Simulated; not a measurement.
The calculation used an electronic-structure code, DFT PBE, scalar-relativistic, plane waves, PAW. All cells share a 420 eV cutoff and Γ-centred k meshes spaced at most about 0.3 Å⁻¹ (about 0.25 or finer for metals, 2π included). No spin polarisation in the final relaxations.

All energies are static (0 K, no zero-point motion). All come from trial cells, and lower structures may exist.

Question: These unrelaxed guesses for Sn3GeTe4 are each relaxed within their symmetry. Order them by the energy at which they end, lowest first.
A.

Space group R3m:H (No. 160). a = 8.599 Å, b = 8.599 Å, c = 11.328 Å, α = 90.00°, β = 90.00°, γ = 120.00°
```
atom  site  symmetry       x       y       z
  Sn    9b        .m  0.0000  0.5000  0.4922
  Ge    3a        3m  0.3333  0.6667  0.1589
  Te    9b        .m  0.0000  0.5000  0.0288
  Te    3a        3m  0.3333  0.6667  0.6954
```

B.

Space group P4/mmm (No. 123). a = 4.405 Å, b = 4.405 Å, c = 12.459 Å, α = 90.00°, β = 90.00°, γ = 90.00°
```json
{"atom": "Sn", "site": "2g", "symmetry": "4mm", "x": "0.0000", "y": "0.0000", "z": "0.7500"}
{"atom": "Sn", "site": "1d", "symmetry": "4/mmm", "x": "0.5000", "y": "0.5000", "z": "0.5000"}
{"atom": "Ge", "site": "1c", "symmetry": "4/mmm", "x": "0.5000", "y": "0.5000", "z": "0.0000"}
{"atom": "Te", "site": "1a", "symmetry": "4/mmm", "x": "0.0000", "y": "0.0000", "z": "0.0000"}
{"atom": "Te", "site": "2h", "symmetry": "4mm", "x": "0.5000", "y": "0.5000", "z": "0.2500"}
{"atom": "Te", "site": "1b", "symmetry": "4/mmm", "x": "0.0000", "y": "0.0000", "z": "0.5000"}
```

Answer: A (ends in R3m, 0 meV/atom), B (ends in P4/mmm, 12 meV/atom).

Spin–orbit coupling, which can matter for Te, is left out. Cells relaxed within their symmetry can be saddle points. Some candidate types were left out of the draw beforehand, so a known form may be missing.

Cost: of two of the runs behind this (PBE cell relaxation; inputs of 8 atoms), the shorter needed 4.2 min of wall time and the longer 8.5 min, on one thread of Intel Xeon at 2.5 GHz (Skylake/Cascade Lake). Launch command: `dft run input.yaml --threads 1 --pin off --max-ram 2560MiB --backend cpu --events-out ev --progress --plain --runs-dir out`. The hosts were shared with other jobs. The program was a development build.
